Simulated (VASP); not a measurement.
WBr6, 7 atoms in the cell. The structure is cubic, space group Pm-3m (No. 221). Conventional cell: a = 6.014 Å, b = 6.014 Å, c = 6.014 Å, α = 90.00°, β = 90.00°, γ = 90.00°. W (site symmetry m-3m) is surrounded by 24 Br at 4.43 Å. Br (site symmetry 4mm) is surrounded by 5 Br at 2.49 Å. The cell was built by a generator and needn't be a form met in nature.

```yaml
Program: VASP 6.6.1
Task: relaxation of cell and atoms
Functional: PBE
Potentials_or_basis: VASP PAW PBE potentials, release 64 (W_sv, Br)
Cutoff: 520 eV
k_mesh: 3 × 3 × 3
Occupations: gaussian, width 0.15 eV
Spin: no spin polarisation
Further_INCAR_settings: PREC = Normal; ALGO = Fast; EDIFF = 0.0001; IBRION = 2; EDIFFG = -0.08; NSW = 24; ISIF = 3
```

Potentials or basis: VASP PAW PBE potentials, release 64 (W_sv, Br).

Command:

```bash
$ cat potpaw_PBE.64/W_sv/POTCAR potpaw_PBE.64/Br/POTCAR > POTCAR
$ mpirun -np 1 vasp_std > vasp.out
```

Hardware: 1 thread of Intel(R) Xeon(R) Platinum 8488C (Sapphire Rapids), with other jobs on the host.

Estimate the wall time of this run.

Run time: 4 min on 1 thread of Intel(R) Xeon(R) Platinum 8488C (Sapphire Rapids), with other jobs on the host, peak memory 0.23 GiB. Counts: scf iterations 223, k points 4, ion steps 13.
